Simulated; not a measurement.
**Structures of MoP3: which is lowest?**

Plane-wave DFT with scalar-relativistic PAW potentials, cutoff 420 eV, Γ-centred meshes chosen by cell and gap, Gaussian smearing with energies taken to zero width. Every cell was relaxed (cell and atoms) in a run of its own, within the symmetry of its start. Functional: PBE.

Relaxed structures (starts from databases or built by putting these elements on another compound's sites):
A. P1, 8 atoms in the computed cell, a = 4.191 Å, b = 4.197 Å, c = 9.130 Å, α = 83.4°, β = 83.4°, γ = 64.6°; sites (symmetry × multiplicity) Mo 1 × 1 + 1 × 1, P 1 × 1 + 1 × 1 + 1 × 1 + 1 × 1 + 1 × 1 + 1 × 1; start: built
B. Pm-3m, 4 atoms in the computed cell, a = 4.691 Å; sites (symmetry × multiplicity) Mo m-3m × 1, P 4/mm.m × 3; start: built
C. P6/mmm, 4 atoms in the computed cell, a = 4.380 Å, c = 4.712 Å; sites (symmetry × multiplicity) Mo 6/mmm × 1, P -6m2 × 2 + 6/mmm × 1; start: built
D. Fm-3m, 4 atoms in the computed cell, a = 6.055 Å; sites (symmetry × multiplicity) Mo m-3m × 4, P -43m × 8 + m-3m × 4; start: built

Rank them by energy. Could pressure change the order?

| structure | group | E − E(lowest) (meV/atom) | V (Å³/atom) | gap on mesh (eV) |
| --- | --- | --- | --- | --- |
| A | P1 | 0.0 | 17.96 | 0.00 |
| C | P6/mmm | 257 | 19.57 | 0.00 |
| D | Fm-3m | 291 | 13.88 | 0.00 |
| B | Pm-3m | 485 | 25.80 | 0.00 |

A is lowest, 257 meV/atom under C. D is denser by 4.08 Å³/atom, so pressure favours it: ΔE/ΔV, with ΔE in eV and 1 eV/Å³ = 160.2 GPa, gives about 11 GPa for equal enthalpy if both cells were rigid, a rough figure since the two compress differently. Other structures may lie lower than all of these, and vibrations aren't counted.

Time and hardware: 4 timed runs behind this (PBE cell relaxation; inputs of 4 to 8 atoms) took 9.2 s to 3.4 min of wall time each, on one thread of Intel Xeon 6975P-C (Granite Rapids). Launch command: `dft run input.yaml --threads 1 --pin off --max-ram 2560MiB --backend cpu --events-out ev --progress --plain --runs-dir out`. The hosts were shared, so the times are rough. The program was a development build.
